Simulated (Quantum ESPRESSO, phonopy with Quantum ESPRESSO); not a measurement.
# Grüneisen parameters and expansion of ZnSe (F-43m), part 6 of 9

Which modes of ZnSe drive its thermal expansion?

Quantum ESPRESSO 7.5; DFT PBE, scalar-relativistic, plane waves, GBRV ultrasoft pseudopotentials.

So far. Step 5 (Born charges and dielectric tensor): The Born charges sum to zero within 0.046 e; the rest is removed before use. Acoustic frequencies in this log differ from zero by the error of the sum rule, which ph.x does not impose. Step 6 (Forces on a displaced cell): At this level the gap is 1.15 eV on the k-mesh of the self-consistent run, which can miss the band edges.

### 8. Lattice dynamics at this volume, V/V0 1

This step: DFT PBE, scalar-relativistic, plane waves, GBRV ultrasoft pseudopotentials (phonopy with Quantum ESPRESSO 4.10.0 / 7.5).

Elapsed: 8 min, on 8 threads of Arm Neoverse N1, shared host; 64 min of CPU time.

This step gave:

```yaml
point_group: -43m
highest_frequency: 233.7 cm⁻¹
debye_temperature_from_the_second_moment: 296 K
lowest_frequency_on_the_path: 0 cm⁻¹
zero_point_energy: 0.05448 eV/cell
gamma_frequencies: 0, 0, 0, 195.9, 195.9, 195.9 cm⁻¹ (negative: imaginary)
```

Phonopy, LO-TO term from ph.x's tensors. Phonon branches along the path, in cm⁻¹:

| point | branch 1 | branch 2 | branch 3 | branch 4 | branch 5 | branch 6 |
| --- | --- | --- | --- | --- | --- | --- |
| Γ | 0 | 0 | 0 | 196 | 196 | 234 |
| halfway | 50 | 50 | 112 | 196 | 196 | 224 |
| X | 68 | 68 | 184 | 192 | 199 | 199 |
| halfway | 67 | 80 | 180 | 186 | 199 | 205 |
| U | 65 | 102 | 165 | 181 | 198 | 210 |
| jump to K | 65 | 102 | 165 | 181 | 198 | 210 |
| halfway | 43 | 74 | 111 | 196 | 201 | 216 |
| Γ | 0 | 0 | 0 | 196 | 196 | 234 |
| halfway | 38 | 38 | 108 | 196 | 196 | 223 |
| L | 53 | 53 | 166 | 197 | 197 | 202 |
| halfway | 62 | 93 | 156 | 188 | 198 | 209 |
| W | 80 | 102 | 165 | 173 | 204 | 209 |
| halfway | 74 | 84 | 178 | 178 | 202 | 206 |
| X | 68 | 68 | 184 | 192 | 199 | 199 |

The phonon branches as a text plot (rows in cm⁻¹):

```
    229 |*****                   ***********
    219 |     ****              *           ***
    209 |         *    *********               **   **********
    200 |********************************************************
    190 |            ***    **                      ***        **
    180 |            *******                           ***   ****
    170 |          **    *                       *        ***
    161 |                 *                     * ***** ***
    151 |         *        *                   *       *
    141 |                   **
    131 |       **            **             **
    122 |
    112 |     **           *    *           *
    102 |                 * **                         *****
     93 |                *    ** **                   *     *
     83 |    *         **                  *         *    ** *
     73 |             *         *                       **  *****
     63 |  **     **********       **               * **        *
     54 |     ****          **** **      **    *******
     44 |    *                  *            **
     34 | *                      *****     **
     24 |  **                      **   ***
     15 | *                          *  *
      5 |*                            **
         Γ           X  U|K            Γ         L        W     X
```

Harmonic. Thermo, by row:

| T (K) | F_vib (meV/atom) | S (J/mol-atom/K) | C_V (J/mol-atom/K) |
| --- | --- | --- | --- |
| 0 | 27.24 | 0 | 0 |
| 50 | 26.34 | 5.168 | 8.681 |
| 100 | 21.34 | 14.1 | 17.11 |
| 150 | 11.95 | 21.84 | 20.8 |
| 200 | -1.04 | 28.08 | 22.45 |
| 250 | -16.96 | 33.19 | 23.3 |
| 300 | -35.3 | 37.49 | 23.78 |
| 350 | -55.71 | 41.18 | 24.08 |
| 400 | -77.9 | 44.41 | 24.27 |
| 450 | -101.7 | 47.27 | 24.41 |
| 500 | -126.8 | 49.85 | 24.51 |
| 550 | -153.3 | 52.19 | 24.58 |
| 600 | -180.9 | 54.33 | 24.64 |
| 650 | -209.6 | 56.31 | 24.68 |
| 700 | -239.2 | 58.14 | 24.72 |
| 750 | -269.8 | 59.84 | 24.75 |
| 800 | -301.2 | 61.44 | 24.77 |
| 850 | -333.5 | 62.94 | 24.79 |
| 900 | -366.5 | 64.36 | 24.81 |
| 950 | -400.2 | 65.7 | 24.82 |
| 1000 | -434.5 | 66.97 | 24.83 |

Phonopy on the run's constants, 17x17x17 mesh, Gaussian sigma 2.0 cm⁻¹. Table of modes by wavenumber; read off at these points; values in 1/cm⁻¹/cell:

| wavenumber (cm⁻¹) | Se | Zn |
| --- | --- | --- |
| -5.0 | 6.2e-7 | 6.2e-7 |
| 0.0 | 6.8e-5 | 4.9e-5 |
| 5.0 | 2.1e-5 | 1.9e-5 |
| 10.0 | 4.2e-4 | 3.5e-4 |
| 15.0 | 5.1e-4 | 4.2e-4 |
| 20.0 | 0.00133 | 0.00115 |
| 25.0 | 0.00183 | 0.00160 |
| 30.0 | 0.00321 | 0.00288 |
| 35.0 | 0.00424 | 0.00394 |
| 40.0 | 0.00557 | 0.00535 |
| 45.0 | 0.00983 | 0.00987 |
| 50.0 | 0.0134 | 0.0143 |
| 55.0 | 0.0219 | 0.0250 |
| 60.0 | 0.0211 | 0.0263 |
| 63.6 | 0.0237 | 0.0310 |
| 65.0 | 0.0234 | 0.0314 |
| 70.0 | 0.0162 | 0.0228 |
| 75.0 | 0.0108 | 0.0150 |
| 80.0 | 0.00995 | 0.0126 |
| 85.0 | 0.00750 | 0.00907 |
| 90.0 | 0.00966 | 0.0122 |
| 95.0 | 0.00901 | 0.0105 |
| 100.0 | 0.0115 | 0.0137 |
| 105.0 | 0.00858 | 0.00994 |
| 110.0 | 0.00455 | 0.00467 |
| 115.0 | 0.00212 | 0.00200 |
| 120.0 | 0.00360 | 0.00337 |
| 125.0 | 0.00336 | 0.00330 |
| 130.0 | 0.00504 | 0.00497 |
| 135.0 | 0.00465 | 0.00495 |
| 140.0 | 0.00647 | 0.00706 |
| 145.0 | 0.00809 | 0.00953 |
| 150.0 | 0.00934 | 0.0124 |
| 155.0 | 0.0137 | 0.0205 |
| 160.0 | 0.00926 | 0.0145 |
| 165.0 | 0.00513 | 0.00764 |
| 170.0 | 0.00286 | 0.00273 |
| 175.0 | 0.00474 | 0.00224 |
| 180.0 | 0.0111 | 0.00485 |
| 185.0 | 0.0150 | 0.00922 |
| 190.0 | 0.0173 | 0.0127 |
| 195.0 | 0.0759 | 0.0664 |
| 197.8 | 0.121 | 0.102 |
| 200.0 | 0.0915 | 0.0714 |
| 205.0 | 0.0459 | 0.0392 |
| 207.6 | 0.0543 | 0.0486 |
| 210.0 | 0.0432 | 0.0386 |
| 215.0 | 0.00911 | 0.00947 |
| 220.0 | 0.00664 | 0.00742 |
| 225.0 | 0.00540 | 0.00621 |
| 230.0 | 0.00346 | 0.00408 |
| 235.0 | 5.3e-4 | 6.3e-4 |
| 240.0 | 1.9e-6 | 1.9e-6 |

No LO-TO term. Modes at Γ, with each element's share of the kinetic energy:

| mode | frequency (cm⁻¹) | symmetry | Zn % | Se % |
| --- | --- | --- | --- | --- |
| 1 | 0.0 | T2 | 45 | 55 |
| 2 | 0.0 | T2 | 45 | 55 |
| 3 | 0.0 | T2 | 45 | 55 |
| 4 | 195.9 | T2 | 55 | 45 |
| 5 | 195.9 | T2 | 55 | 45 |
| 6 | 195.9 | T2 | 55 | 45 |

Displacements in mode 5 (195.9 cm⁻¹), the largest set to 1:
```
Zn1  1.00  0.00  0.00
Se2 -0.83  0.00  0.00
```

No mode is imaginary beyond numerical noise along the path.

The time given is that of the 2 pw.x runs on displaced cells behind this step.

### 9. Self-consistent run, V/V0 1.015

A tight ground state at this cell gives the energy of this member; its pressure is the stress at this cutoff, which can carry an offset from the finite basis.

This step: DFT PBE, scalar-relativistic, plane waves, GBRV ultrasoft pseudopotentials (Quantum ESPRESSO 7.5).

System of this step: ZnSe. Symmetry: F-43m, No. 216, cubic system. The conventional cell has a = 5.758 Å, b = 5.758 Å, c = 5.758 Å, α = 90.00°, β = 90.00°, γ = 90.00°. Nearest to Zn lie 4 Se at 2.49 Å. Nearest to Se lie 4 Zn at 2.49 Å. Farther neighbours and most contacts between anions are not listed.

File scf.in:

```
&control
   calculation = 'scf'
   prefix = 'x'
   outdir = './tmp'
   pseudo_dir = './pseudo'
   tprnfor = .true.
   tstress = .true.
/
&system
   ibrav = 0
   nat = 2
   ntyp = 2
   ecutwfc = 45.0
   ecutrho = 270.0
   occupations = 'fixed'
   nbnd = 15
/
&electrons
   conv_thr = 1.0d-12
   mixing_beta = 0.7
   electron_maxstep = 100
/
ATOMIC_SPECIES
 Zn     65.3800  Zn.upf
 Se     78.9710  Se.upf
CELL_PARAMETERS angstrom
     0.000000000    2.878789660    2.878789660
     2.878789660    0.000000000    2.878789660
     2.878789660    2.878789660    0.000000000
ATOMIC_POSITIONS crystal
 Zn     0.000000000   0.000000000   0.000000000
 Se     0.250000000   0.250000000   0.250000000
K_POINTS automatic
 8 8 8 0 0 0
```

Command:

```console
> OMP_NUM_THREADS=1 mpirun -n 8 pw.x -nk 8 -in scf.in > scf.out
```

The log of the run:

```text
[banner, memory and clock lines left out]
Program PWSCF v.7.5

     Message from routine setup:
     using ibrav=0 with symmetry is DISCOURAGED, use correct ibrav instead

     G-vector sticks info

     bravais-lattice index     =            0
     lattice parameter (alat)  =       7.6935  a.u.
     unit-cell volume          =     322.0004 (a.u.)^3
     number of atoms/cell      =            2
     number of atomic types    =            2
     number of electrons       =        26.00
[...]
atom    2 type  2   force =    -0.00000000    0.00000000   -0.00000000

     Total force =     0.000000     Total SCF correction =     0.000000

     Computing stress (Cartesian axis) and pressure

          total   stress  (Ry/bohr**3)                   (kbar)     P=       -8.74
  -0.00005941   0.00000000   0.00000000           -8.74        0.00        0.00
   0.00000000  -0.00005941   0.00000000            0.00       -8.74        0.00
   0.00000000   0.00000000  -0.00005941            0.00        0.00       -8.74

     XML data file, charge density, pseudopotentials, collected wavefunctions
[key lines of the parts left out:]
!    total energy              =    -505.25984423 Ry
convergence has been achieved in  12 iterations
```

The job ended after 8.5 s (8 MPI ranks).

At this level the gap is 1.10 eV on the k-mesh of the self-consistent run, which can miss the band edges.

### 10. Zone-centre response

In a polar crystal the Born charges and ε∞ give the long-range dipole term that a finite supercell misses. They are those of this k-mesh and were not tested on a denser one; where the gap is small they converge slowly, and the LO modes with them.

File ph.in:

```
phonons
&inputph
   prefix = 'x'
   outdir = './tmp'
   fildyn = 'x.dyn'
   tr2_ph = 1.0d-18
   epsil = .true.
/
0.000000000 0.000000000 0.000000000
```

scf.in is that of step 9.

Command:

```console
> OMP_NUM_THREADS=1 mpirun -n 8 ph.x -nk 8 -in ph.in > ph.out
```

The log of the run:

```text
[banner, memory and clock lines left out]
Program PHONON v.7.5

     ./tmp/x.save/

     IMPORTANT: XC functional enforced from input :
     Exchange-correlation= PBE
                           (   1   4   3   4   0   0   0)
     Any further DFT definition will be discarded
     Please, verify this is what you really want

     G-vector sticks info

     Reading collected, re-writing distributed wavefunctions in ./tmp/

     Number and degeneracy of irreps per q-point
       N         xq(1)         xq(2)         xq(3)   N irreps
[...]
freq (    1) =       0.053182 [THz] =       1.773976 [cm-1]
     freq (    2) =       0.053182 [THz] =       1.773976 [cm-1]
     freq (    3) =       0.053182 [THz] =       1.773976 [cm-1]
     freq (    4) =       5.720392 [THz] =     190.811748 [cm-1]
     freq (    5) =       5.720392 [THz] =     190.811748 [cm-1]
     freq (    6) =       5.720392 [THz] =     190.811748 [cm-1]
 **************************************************************************

     Mode symmetry, T_d (-43m)  point group:

     freq (   1-   3) =          1.8  [cm-1]   --> T_2  G_15 P_4   I+R
     freq (   4-   6) =        190.8  [cm-1]   --> T_2  G_15 P_4   I+R
```

It took 3.3 min on 8 MPI ranks.

The Born charges sum to zero within 0.048 e; the rest is removed before use. Acoustic frequencies in this log differ from zero by the error of the sum rule, which ph.x does not impose.

### 11. A displaced supercell

One atom (for the harmonic constants) or a pair of atoms (for the cubic ones) is moved by a few hundredths of an ångström; the forces on all atoms give a column of force constants. The threshold is tight because the forces are small.

System of this step: ZnSe. The structure is monoclinic, space group Cm (No. 8). The conventional cell has a = 14.103 Å, b = 8.142 Å, c = 8.142 Å, α = 90.00°, β = 125.26°, γ = 90.00°. Nearest to Zn lie 4 Se at 2.48 to 2.51 Å. Zn has 4 Se at 2.49 Å nearest. Nearest to Zn lie 4 Se at 2.49 Å. Nearest to Zn lie 4 Se at 2.49 Å. Farther neighbours and most contacts between anions are not listed.

File disp-00001.in:

```
&control
   calculation = 'scf'
   prefix = 'x'
   outdir = './tmp'
   pseudo_dir = './pseudo'
   tprnfor = .true.
   disk_io = 'none'
/
&system
   ibrav = 0
   nat = 16
   ntyp = 2
   ecutwfc = 45.0
   ecutrho = 270.0
   occupations = 'fixed'
   nbnd = 106
/
&electrons
   conv_thr = 1.0d-11
   mixing_beta = 0.7
   electron_maxstep = 100
/
ATOMIC_SPECIES
 Zn     65.3800  Zn.upf
 Se     78.9710  Se.upf
CELL_PARAMETERS angstrom
     0.000000000    5.757579321    5.757579321
     5.757579321    0.000000000    5.757579321
     5.757579321    5.757579321    0.000000000
ATOMIC_POSITIONS crystal
 Zn     0.002456264   0.000000000   0.000000000
 Zn     0.500000000   0.000000000   0.000000000
 Zn     0.000000000   0.500000000   0.000000000
 Zn     0.500000000   0.500000000   0.000000000
 Zn     0.000000000   0.000000000   0.500000000
 Zn     0.500000000   0.000000000   0.500000000
 Zn     0.000000000   0.500000000   0.500000000
 Zn     0.500000000   0.500000000   0.500000000
 Se     0.125000000   0.125000000   0.125000000
 Se     0.625000000   0.125000000   0.125000000
 Se     0.125000000   0.625000000   0.125000000
 Se     0.625000000   0.625000000   0.125000000
 Se     0.125000000   0.125000000   0.625000000
 Se     0.625000000   0.125000000   0.625000000
 Se     0.125000000   0.625000000   0.625000000
 Se     0.625000000   0.625000000   0.625000000
K_POINTS automatic
 3 3 3 0 0 0
```

Command:

```console
> OMP_NUM_THREADS=1 mpirun -n 4 pw.x -nk 4 -in disp-00001.in > disp-00001.out
```

The log of the run:

```text
[banner, memory and clock lines left out]
Program PWSCF v.7.5

     Message from routine setup:
     using ibrav=0 with symmetry is DISCOURAGED, use correct ibrav instead

     G-vector sticks info

     bravais-lattice index     =            0
     lattice parameter (alat)  =      15.3870  a.u.
     unit-cell volume          =    2576.0031 (a.u.)^3
     number of atoms/cell      =           16
     number of atomic types    =            2
     number of electrons       =       208.00
[...]
atom    1 type  1   force =    -0.00013693   -0.00298210   -0.00298210
     atom    2 type  1   force =     0.00000612    0.00054220    0.00054220
     atom    3 type  1   force =     0.00027997   -0.00037602    0.00026305
[...]
atom   15 type  2   force =    -0.00002334    0.00000476    0.00000476
     atom   16 type  2   force =     0.00002335    0.00000558    0.00000558

     Total force =     0.005298     Total SCF correction =     0.000005
     Message from routine punch:
     Nothing written, as per user request (disk_io='none')
[key lines of the parts left out:]
!    total energy              =   -4042.07578812 Ry
convergence has been achieved in  13 iterations
```

It took 6.9 min on 4 MPI ranks.

### 12. Lattice dynamics at this volume, V/V0 1.015

This step: DFT PBE, scalar-relativistic, plane waves, GBRV ultrasoft pseudopotentials (phonopy with Quantum ESPRESSO 4.10.0 / 7.5).

It took 7.7 min on 8 threads; 59 min of CPU time.

No mode is imaginary beyond numerical noise along the path. The highest zone-centre mode (no LO–TO term) moved by -2.6 % for a volume change of +1.5 %.

The time given is that of the 2 pw.x runs on displaced cells behind this step.

### 13. Self-consistent run, V/V0 0.985

A tight ground state at this cell gives the energy of this member; its pressure is the stress at this cutoff, which can carry an offset from the finite basis.

This step: DFT PBE, scalar-relativistic, plane waves, GBRV ultrasoft pseudopotentials (Quantum ESPRESSO 7.5).

System of this step: ZnSe. It takes space group F-43m (No. 216, cubic). Conventional cell: a = 5.700 Å, b = 5.700 Å, c = 5.700 Å, α = 90.00°, β = 90.00°, γ = 90.00°. Nearest to Zn lie 4 Se at 2.47 Å. Nearest to Se lie 4 Zn at 2.47 Å. Farther neighbours and most contacts between anions are not listed.

scf.in, as its differences from that of step 10:

```diff
@@ -26,5 +26,5 @@
 CELL_PARAMETERS angstrom
-     0.000000000    2.878789660    2.878789660
-     2.878789660    0.000000000    2.878789660
-     2.878789660    2.878789660    0.000000000
+     0.000000000    2.850143087    2.850143087
+     2.850143087    0.000000000    2.850143087
+     2.850143087    2.850143087    0.000000000
 ATOMIC_POSITIONS crystal
```

Command:

```console
> OMP_NUM_THREADS=1 mpirun -n 8 pw.x -nk 8 -in scf.in > scf.out
```

The log of the run:

```text
[banner, memory and clock lines left out]
Program PWSCF v.7.5

     Message from routine setup:
     using ibrav=0 with symmetry is DISCOURAGED, use correct ibrav instead

     G-vector sticks info

     bravais-lattice index     =            0
     lattice parameter (alat)  =       7.6169  a.u.
     unit-cell volume          =     312.4831 (a.u.)^3
     number of atoms/cell      =            2
     number of atomic types    =            2
     number of electrons       =        26.00
[...]
atom    2 type  2   force =     0.00000000   -0.00000000   -0.00000000

     Total force =     0.000000     Total SCF correction =     0.000000

     Computing stress (Cartesian axis) and pressure

          total   stress  (Ry/bohr**3)                   (kbar)     P=        8.48
   0.00005767   0.00000000   0.00000000            8.48        0.00        0.00
   0.00000000   0.00005767   0.00000000            0.00        8.48        0.00
   0.00000000   0.00000000   0.00005767            0.00        0.00        8.48

     XML data file, charge density, pseudopotentials, collected wavefunctions
[key lines of the parts left out:]
!    total energy              =    -505.25969127 Ry
convergence has been achieved in  12 iterations
```

Run time: 8.5 s. Hardware: 8 MPI ranks.

The run ends at a pressure of 0.85 GPa.

### 14. Zone-centre response

In a polar crystal the Born charges and ε∞ give the long-range dipole term that a finite supercell misses. They are those of this k-mesh and were not tested on a denser one; where the gap is small they converge slowly, and the LO modes with them.

ph.in is that of step 10.

scf.in is that of step 13.

Command:

```console
> OMP_NUM_THREADS=1 mpirun -n 8 ph.x -nk 8 -in ph.in > ph.out
```

The log of the run:

```text
[banner, memory and clock lines left out]
Program PHONON v.7.5

     ./tmp/x.save/

     IMPORTANT: XC functional enforced from input :
     Exchange-correlation= PBE
                           (   1   4   3   4   0   0   0)
     Any further DFT definition will be discarded
     Please, verify this is what you really want

     G-vector sticks info

     Reading collected, re-writing distributed wavefunctions in ./tmp/

     Number and degeneracy of irreps per q-point
       N         xq(1)         xq(2)         xq(3)   N irreps
[...]
freq (    1) =       0.086235 [THz] =       2.876488 [cm-1]
     freq (    2) =       0.086235 [THz] =       2.876488 [cm-1]
     freq (    3) =       0.086235 [THz] =       2.876488 [cm-1]
     freq (    4) =       6.028880 [THz] =     201.101775 [cm-1]
     freq (    5) =       6.028880 [THz] =     201.101775 [cm-1]
     freq (    6) =       6.028880 [THz] =     201.101775 [cm-1]
 **************************************************************************

     Mode symmetry, T_d (-43m)  point group:

     freq (   1-   3) =          2.9  [cm-1]   --> T_2  G_15 P_4   I+R
     freq (   4-   6) =        201.1  [cm-1]   --> T_2  G_15 P_4   I+R
```

Elapsed: 3.1 min, on 8 MPI ranks.

The Born charges sum to zero within 0.045 e; the rest is removed before use. Acoustic frequencies in this log differ from zero by the error of the sum rule, which ph.x does not impose.

### 15. A displaced supercell

One atom (for the harmonic constants) or a pair of atoms (for the cubic ones) is moved by a few hundredths of an ångström; the forces on all atoms give a column of force constants. The threshold is tight because the forces are small.

System of this step: ZnSe. It takes space group Cm (No. 8, monoclinic). Conventional cell: a = 13.963 Å, b = 8.061 Å, c = 8.061 Å, α = 90.00°, β = 125.26°, γ = 90.00°. Nearest to Zn lie 4 Se at 2.45 to 2.48 Å. Nearest to Zn lie 4 Se at 2.47 Å. Zn has 4 Se at 2.47 Å nearest. Nearest to Zn lie 4 Se at 2.47 Å. Farther neighbours and most contacts between anions are not listed.

disp-00001.in, as its differences from that of step 11:

```diff
@@ -26,7 +26,7 @@
 CELL_PARAMETERS angstrom
-     0.000000000    5.757579321    5.757579321
-     5.757579321    0.000000000    5.757579321
-     5.757579321    5.757579321    0.000000000
+     0.000000000    5.700286174    5.700286174
+     5.700286174    0.000000000    5.700286174
+     5.700286174    5.700286174    0.000000000
 ATOMIC_POSITIONS crystal
- Zn     0.002456264   0.000000000   0.000000000
+ Zn     0.002480952   0.000000000   0.000000000
  Zn     0.500000000   0.000000000   0.000000000
```

Command:

```console
> OMP_NUM_THREADS=1 mpirun -n 4 pw.x -nk 4 -in disp-00001.in > disp-00001.out
```

The log of the run:

```text
[banner, memory and clock lines left out]
Program PWSCF v.7.5

     Message from routine setup:
     using ibrav=0 with symmetry is DISCOURAGED, use correct ibrav instead

     G-vector sticks info

     bravais-lattice index     =            0
     lattice parameter (alat)  =      15.2339  a.u.
     unit-cell volume          =    2499.8651 (a.u.)^3
     number of atoms/cell      =           16
     number of atomic types    =            2
     number of electrons       =       208.00
[...]
atom    1 type  1   force =    -0.00015190   -0.00329718   -0.00329718
     atom    2 type  1   force =     0.00000376    0.00054901    0.00054901
     atom    3 type  1   force =     0.00028253   -0.00037560    0.00026703
[...]
atom   15 type  2   force =    -0.00002543    0.00000468    0.00000468
     atom   16 type  2   force =     0.00002480    0.00000487    0.00000487

     Total force =     0.005902     Total SCF correction =     0.000001
     Message from routine punch:
     Nothing written, as per user request (disk_io='none')
[key lines of the parts left out:]
!    total energy              =   -4042.07443780 Ry
convergence has been achieved in  15 iterations
```

The job ended after 7.4 min (4 MPI ranks; 29 min of CPU time).

### 16. Phonons, V/V0 0.985

This step: DFT PBE, scalar-relativistic, plane waves, GBRV ultrasoft pseudopotentials (phonopy with Quantum ESPRESSO 4.10.0 / 7.5).

Elapsed: 7.4 min, on 8 threads.

No mode is imaginary beyond numerical noise along the path. The highest zone-centre mode (no LO–TO term) moved by +2.7 % for a volume change of -1.5 %.

The time given is that of the 2 pw.x runs on displaced cells behind this step.

[end of part 6 of 9]

[Logs are printed without paths, hosts, clocks, repeated set-up lines and the standing remarks that a program may print on its own settings, such as how far it seeks lower states.]

[Hosts, paths, dates, database ids (printed as entryN), source tags and the programs' standing remarks are cut or masked in the printed files.]

[A step with changed settings may run another functional than the one named; its input shows which.]

[Of the runs on displaced cells, only some may be shown.]
